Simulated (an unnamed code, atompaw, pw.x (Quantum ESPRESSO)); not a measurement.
## From atom to crystal: PAW (atompaw) potential for zirconium

```json
{
 "Element": "Zr",
 "Generator": "atompaw 4.2.0.5",
 "Type": "PAW",
 "Functional": "PBEsol",
 "Relativity": "scalar-relativistic",
 "Frozen core": "[Ar] 3d10",
 "Valence charge": "12",
 "Reference configuration": "4s2 4p6 4d2 5s2 5p0",
 "Partial waves": "4s (bound): rc 1.80 bohr; 5s (bound): rc 2.64 bohr; 4p (bound): rc 2.02 bohr; 5p (bound, empty): rc 2.64 bohr; 4d (bound): rc 2.02 bohr; 4d channel at 0.25 Ry: rc 2.02 bohr",
 "Local potential": "bessel scheme, radius 2.30 bohr",
 "Core correction": "smooth core density matched at 1.58 bohr",
 "Augmentation charge": "sinc compensation charge, radius 2.20 bohr; PAW radius 2.64 bohr; waves and projectors: custom rrkj vanderbiltortho"
}
```

Atomic tests: cutoffs needed: 21 Ry and 35 Ry (the cutoffs (Ry, on a coarse ladder) from which the occupation-weighted sum of valence levels, in a spherical-Bessel basis at the reference potential, stays within 10 and 1 mRy of its value at 400 Ry); ghost test: no extra level below or beside the all-electron valence levels (s, p, d, f tested) (spherical-Bessel basis up to 400 Ry, 20 bohr box); lowest eigenvalue of the overlap operator: 0.43 (s channel).

Crystal test: bcc Zr in pw.x 7.5, no spin, 13³ k-points, Fermi–Dirac smearing 0.01 Ry, cutoffs 45/450 Ry. The reference is all-electron LAPW (unnamed code) with the same functional, mesh and smearing; V0 and B0 come from Birch–Murnaghan fits to the pressures at five volumes. Errors are pseudo minus all-electron; Δ is the rms difference of the E(V) curves that follow from these fits, minima aligned, over ±6 % about the mean V0. Mesh and smearing are coarse, so the numbers serve the comparison and aren't converged zero-temperature values; the lattice is a test structure that the element need not adopt.

| V (Å³/atom) | P all-electron (GPa) | P pseudo (GPa) |
| --- | --- | --- |
| 21.067 | 4.13 | 5.08 |
| 21.622 | 1.50 | 2.32 |
| 22.176 | -0.86 | -0.14 |
| 22.730 | -2.98 | -2.36 |
| 23.285 | -4.88 | -4.34 |

All-electron: a0 = 3.529 Å (V0 = 21.97 Å³/atom), B0 = 92.2 GPa.

Pseudopotential: mean pressure error (GPa): +0.73; a0 (Å): 3.538; a0 error (%): +0.26; B0 error (%): +1.9; Δ (meV/atom): 3.6.

At the middle volume, how do free energy and pressure move when the wave cutoff is lowered (ecutrho held at 450 Ry)?

| cutoff (Ry) | shift of F (meV/atom) | shift of P (GPa) |
| --- | --- | --- |
| 20 | +179.5 | -6.68 |
| 27 | +41.2 | -0.68 |
| 36 | +4.9 | -0.19 |

The run at the middle volume (84 k-points, 7 iterations) took about 12 s on one core of a shared host (Intel(R) Xeon(R) Platinum 8488C, 96 threads, 744 GiB, load 54).
